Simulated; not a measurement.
An input:

```yaml
crystal:
  lattice:
    - [3.5397716225, 0.0, 0.0]
    - [-1.7698858112, 3.0655321486, 0.0]
    - [0.0, 0.0, 11.3586808315]
  atoms:
    - { symbol: "Y", position: [1.0, 1.0, 1.0] }
    - { symbol: "Y", position: [1.0, 1.0, 0.5] }
    - { symbol: "Y", position: [0.3333333333, 0.6666666667, 0.25] }
    - { symbol: "Y", position: [0.6666666667, 0.3333333333, 0.75] }
hamiltonian:
  xc: blyp
  pseudopotentials:
    kind: paw
    paw:
      "Y": "pseudopotentials/Y.paw"
basis:
  ecutwfc: 420
  fft_grid_basis: typed
kpoints:
  mp_grid: { grid: [11, 11, 3], shift: [0, 0, 0] }
magnetization:
  spin_polarized: false
scf:
  occupations: { method: fermi_dirac, width: 0.1 }
  lower_state_search: "off"
output:
  stress: true
```

Terminal output

```
Engine: dft, x86_64-unknown-linux-gnu
Pseudopotentials: kind: paw
Pseudopotential: Y, paw, valence charge 11, recommended cutoff 420 eV (normal) 
Functional definition: BLYP
  parameter beta = 0.0042
  parameter a = 0.04918
  parameter b = 0.132
  parameter c = 0.2533
  parameter d = 0.349
  exchange = b88_x(beta = beta)
  correlation = lyp_c(a = a, b = b, c = c, d = d)
Crystal: 4 atoms, lattice volume = 123.256 Å³
Basis set: ecut = 420 eV, 2371 PW (Γ), exchange–correlation on 48×48×160 points (8 copies of the dense FFT grid, shifted against one another)
Bands: 27, of which v1, the nominal top of the filled ones, is band 22 counted from 1 (21 counted from 0)
Symmetry: 24 space group operations
Space group: P63/mmc (ITA 194), of the structure as read, at distance tolerance 5.0e-5 Å
k-points: 32 of 363
Non-local potential: Y, projectors of the file, l = 0: 3, l = 1: 2, l = 2: 2, l = 3: 1
PAW form: soft (Blöchl's): semilocal exchange-correlation on the pseudo side does not see the compensation charge
PAW frozen core: Y, regenerated for the run's functional, and the local potential with it (the file was generated under x = pbe(κ = 0.804, μ = 0.2195149727645171), c = pbe(β = 0.06672455060314922))
PAW one-centre angular grid: Y, 590 points (default); XC on 64 Gauss nodes
Initial density: superposition of atomic densities (neutral atoms: chi_scale 0, normalization atom), corrected by the library's trained network
Initial wavefunctions: pseudopotential atomic-orbital guess
Functional: x = b88, c = lyp
SCF iter   1: F=—  HF=-15444.694173 eV  |F-HF|=—  |Δ(HF+E_count)|=         —  Δρ=4.55e-3  dr2=3.16e-2  ethr=1.77e-3  ⟨swp⟩=4.8  Hψ=3462  notcnv=0
SCF iter   2: F=—  HF=-15444.688524 eV  |F-HF|=—  |Δ(HF+E_count)|=   5.65e-3  Δρ=2.73e-3  dr2=1.22e-2  ethr=7.18e-5  ⟨swp⟩=1.2  Hψ=1172  notcnv=0
SCF iter   3: F=—  HF=-15444.687313 eV  |F-HF|=—  |Δ(HF+E_count)|=   1.21e-3  Δρ=5.67e-4  dr2=3.99e-4  ethr=2.77e-5  ⟨swp⟩=2.2  Hψ=1452  notcnv=0
SCF iter   4: F=—  HF=-15444.687416 eV  |F-HF|=—  |Δ(HF+E_count)|=   1.03e-4  Δρ=7.28e-5  dr2=8.84e-6  ethr=9.06e-7  ⟨swp⟩=2.0  Hψ=1079  notcnv=0
SCF iter   5: F=—  HF=-15444.687428 eV  |F-HF|=—  |Δ(HF+E_count)|=   1.25e-5  Δρ=3.24e-5  dr2=1.64e-6  ethr=2.01e-8  ⟨swp⟩=2.1  Hψ=1165  notcnv=0
SCF iter   6: F=—  HF=-15444.687429 eV  |F-HF|=—  |Δ(HF+E_count)|=   1.25e-6  Δρ=1.06e-5  dr2=2.36e-7  ethr=3.72e-9  ⟨swp⟩=2.0  Hψ=1069  notcnv=0
SCF iter   7: F=-15444.687430 eV  HF=-15444.687430 eV  |F-HF|=8.32e-9  |Δ(HF+E_count)|=   1.06e-7  Δρ=2.57e-6  dr2=8.65e-9  ethr=2.27e-10  ⟨swp⟩=4.0  Hψ=2645  notcnv=0
SCF 1 converged in 7 iterations: F = -15444.687430 eV  dr2 = 8.65e-9
SCF converged after 7 iterations
Free energy (F): -15444.687430 eV
Harris-Foulkes:  -15444.687430 eV  (|F-HF|=8.32e-9)
Internal energy: -15444.494523 eV  (E = F + TS)
E sigma→0 (E₀):  -15444.590976 eV
Entropy (-TS):   -0.192907 eV (-48.227 meV/atom)
Fermi energy:    10.593397 eV
--- Per-component energies (eV) ---
  E_band       = -431.658981
  E_kinetic    = 1225.745111
  E_local      = -2372.118142  (includes V_loc(G=0)·N_el)
  E_nonlocal   = 203.698803
  E_hartree    = 754.743877
  E_xc         = -683.737827
  E_vxc        = -783.087851  (∫ρ·V_xc dr)
  E_paw        = -11362.964008  (= ΣΔE_a)
  E_vpaw       = -215.386517  (= ΣTr[D̂ρ^β])
  E_aug_tail   = 0.000010  (compensation charges beyond the density's cutoff)
  E_ewald      = -3210.172658
  E_core_change = 0.310310  (= ΣΔE_core)
  E_smearing   = -0.192907  (= −TS)
  E_closure    = 0.000000  (closes the sum)
  Σ components = -15444.687430   (vs F -15444.687430, Δ=0.00e0)
--- Stress (GPa, compression-positive) ---
        3.524207      -0.000000      -0.000000
        0.000000       3.524207      -0.000000
       -0.000000      -0.000000       3.653977
  P = ⅓ Tr σ = 3.5675 GPa (35.675 kbar)
```

Run time: the BLYP equation of state behind this (4 atoms in its input) needed 1.6 s of wall time on 2 threads of Intel Xeon 6975P-C (Granite Rapids). The host was shared, so the time is rough. The program was a development build.
